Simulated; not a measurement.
Relaxing scandium (omega (AlB2-type))

Method: DFT, PBEsol, plane waves (420 eV) with PAW, scalar-relativistic. The PAW files were generated under PBE, with cores re-solved for the functional.

k-point mesh 7×7×10, Fermi-Dirac smearing 0.1 eV, no spin polarisation. Cell and atoms relax.

Starting structure:

```xyz
3
Lattice="5.2084 0.0000 0.0000 -2.6042 4.5106 0.0000 0.0000 0.0000 3.1927" Properties=species:S:1:pos:R:3 pbc="T T T"
Sc    0.0000    0.0000    0.0000
Sc    0.0000    3.0071    1.5964
Sc    2.6042    1.5035    1.5964
```

**Question.** What cell does the relaxation end in?

**Answer.** P6/mmm with a = 5.063 Å, c = 3.180 Å (c/a = 0.628); 23.53 Å³ per atom against 25.00 at the start (-5.9 %).

**Question.** How much energy does the relaxation gain?

**Answer.** 17.0 meV per atom.

Path of the relaxation (the plane waves are chosen anew near the end, which can shift the energy a little):

```tsv
step	E − E(final) (meV/atom)	V (Å³/atom)	P (GPa)	max force (eV/Å)
0	17.04	25.002	-3.02	0.000
1	0.58	23.255	0.65	0.000
2	-0.11	23.533	-0.03	0.000
3	0.00	23.533	-0.03	0.000
```

The PBEsol relaxation behind this (3 atoms in its input) took 6.9 s of wall time on 2 threads (processor not recorded). The program was a development build.
